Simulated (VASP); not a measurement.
# From an unnamed-code input to VASP: SrTe (strained zincblende)

Unnamed-code input

```yaml
crystal:
  lattice:
    - [0.3103456624, 3.8131774829, 3.8131774829]
    - [3.8131774829, 0.3103456624, 3.8131774829]
    - [3.8131774829, 3.8131774829, 0.3103456624]
  atoms:
    - { symbol: Sr, position: [0.008297176, 0.008297176, 0.008297176] }
    - { symbol: Te, position: [0.241702824, 0.241702824, 0.241702824] }
kpoints:
  mp_grid: { grid: [6, 6, 6] }
  band_path:
    path:
      - [0.0, 0.0, 0.0]
      - [-0.5, -0.5, 0.0]
      - [-0.375, -0.375, 0.25]
      - [-0.375, 0.0, 0.375]
      - [0.0, 0.0, 0.5]
      - [-0.5, -0.25, 0.25]
    npoints: 1
hamiltonian:
  xc: r2scan
scf:
  occupations: { method: fixed }
  n_extra_bands: 4
output:
  forces: true
  stress: true
  eigenvalues: true
```

Which VASP files do the same job?



INCAR

```
LWAVE = .FALSE.
NSW = 0
SIGMA = 0.01
ALGO = Normal
LCHARG = .FALSE.
LASPH = .TRUE.
ISIF = 2
NBANDS = 15
LREAL = .FALSE.
IBRION = -1
NELM = 120
PREC = Accurate
EDIFF = 1E-7
METAGGA = R2SCAN
ISMEAR = 0
ENCUT = 520
```

KPOINTS

```
KPOINTS created by Atomic Simulation Environment
0
Gamma
6 6 6
0 0 0
```

KPOINTS_OPT

```
special points
6
Reciprocal
0.0000000000 0.0000000000 0.0000000000 1
-0.5000000000 -0.5000000000 0.0000000000 1
-0.3750000000 -0.3750000000 0.2500000000 1
-0.3750000000 0.0000000000 0.3750000000 1
0.0000000000 0.0000000000 0.5000000000 1
-0.5000000000 -0.2500000000 0.2500000000 1
```

POSCAR

```
Sr Te
 1.0000000000000000
     0.3103456624000000    3.8131774829000000    3.8131774829000000
     3.8131774829000000    0.3103456624000000    3.8131774829000000
     3.8131774829000000    3.8131774829000000    0.3103456624000000
 Sr  Te
   1   1
Cartesian
  0.0658522019946735  0.0658522019946735  0.0658522019946735
  1.9183229550553269  1.9183229550553269  1.9183229550553265
```

VASP ran with the recommended PBE PAW datasets (16 valence electrons in the cell). Other inputs would serve too.

```json
{"": "gap between bands v and c", "unnamed code": "3.03 eV", "VASP": "3.03 eV"}
{"": "least direct gap", "unnamed code": "3.19 eV", "VASP": "3.20 eV"}
{"": "pressure", "unnamed code": "1.1 GPa", "VASP": "1.2 GPa"}
```

Each program uses its own PAW datasets. VASP's cell holds 16 valence electrons and the unnamed code's 26. The unnamed code's stress includes a Pulay correction; VASP's doesn't.

Time and hardware: the r2SCAN single point behind this (2 atoms in its input) took 3.5 min on one MPI rank of Intel Xeon Platinum 8488C. Launch command: `mpirun -np 1 vasp_std`. The host was shared, so the time is rough.
